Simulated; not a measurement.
Tubes are rolled from the relaxed AlAs monolayer (P3m1, bond 2.38 Å, gap on the mesh 1.69 eV), with Al inside where it is buckled; atoms and period are relaxed, and energies count from the flat sheet.

All numbers below come from DFT PBE, scalar-relativistic, plane waves, PAW.

Cutoff 420 eV, Gaussian smearing of 0.05 eV, energies at zero smearing, symmetry of each start kept, no spin polarisation.

```json
{"start": "(5,0)", "atoms": "20", "k mesh": "1×1×7", "excess energy (meV/atom)": "-78.3", "period (Å)": "6.721", "mean diameter (Å)": "6.70", "gap on the mesh (eV)": "1.28", "highest filled level or Fermi level under vacuum (eV)": "5.57"}
{"start": "(6,0)", "atoms": "24", "k mesh": "1×1×7", "excess energy (meV/atom)": "-77.3", "period (Å)": "6.792", "mean diameter (Å)": "7.93", "gap on the mesh (eV)": "1.58", "highest filled level or Fermi level under vacuum (eV)": "5.62"}
```

The gap is read on a mesh, which can miss the band edges, so it can be too wide.

Time and hardware: 3 timed runs behind this (PBE cell relaxation; inputs of 2 to 24 atoms) took 6.7 s to 4.6 min of wall time each, on 4 threads of Intel Xeon 6975P-C (Granite Rapids) or Intel Xeon Platinum 8375C (Ice Lake). The hosts were shared, so the times are rough. The program was a development build.
